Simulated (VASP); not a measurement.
Set up this calculation in VASP 6.6.1, as the native input.

* Task: single point
* Functional: PBE
* Dispersion: D3(BJ)
* Potentials or basis: VASP PAW PBE potentials, release 64 (Zr_sv, S)
* Cutoff: 520 eV
* k mesh: 9 × 9 × 1
* Occupations: gaussian, width 0.05 eV
* Spin: no spin polarisation
* Dipole correction: yes
* Further INCAR settings: ALGO = Normal; EDIFF = 1e-07; NBANDS = 33

The structure of ZrS2 lies in POSCAR:

```
ZrS2
1.0
    3.5414308611      0.0000000000      0.0000000000
   -1.7707154305      3.0669690914      0.0000000000
    0.0000000000      0.0000000000     23.8027964278
Zr S
2 4
Direct
    0.0000000000      0.0000000000      0.2552514838
    1.0000000000      2.0000000000      0.5258666711
    0.3333333333      0.6666666667      0.3214495506
    0.3333333333      0.6666666667      0.1890534170
    0.6666666667      1.3333333333      0.5920647379
    0.6666666667      1.3333333333      0.4596686044
```

The cell was built by a generator and needn't be a form met in nature.

The cell isn't the ideal one: upper layer slid by (2/6, 4/6) of the cell.

These files were run (other wordings do the same):

INCAR

```
PREC = Accurate ; ENCUT = 520
EDIFF = 1E-7 ; ISMEAR = 0
SIGMA = 0.05 ; LREAL = F
LASPH = T ; NELM = 100
ALGO = Normal ; ISIF = 2
LWAVE = F ; LCHARG = F
LDIPOL = T ; IDIPOL = 3
DIPOL = 0.5 0.5 0.391 ; GGA = PE
IVDW = 12 ; NBANDS = 33
```

KPOINTS

```
regular mesh
0
Gamma
  9 9 1
```

Potentials or basis: VASP PAW PBE potentials, release 64 (Zr_sv, S).

Launch:

```sh
$ cat potpaw_PBE.64/Zr_sv/POTCAR potpaw_PBE.64/S/POTCAR > POTCAR
$ mpirun -np 1 vasp_std > vasp.out
```

Results of the run:

```
Largest force              : 0.064 eV/Å
Band gap on the k mesh     : 0.81 eV, indirect (least direct gap 1.10 eV)
Dispersion energy per atom : -0.294 eV
```

It took 2.8 min on 1 thread of Intel(R) Xeon(R) Platinum 8488C (Sapphire Rapids) (shared host), peak memory 0.4 GiB.
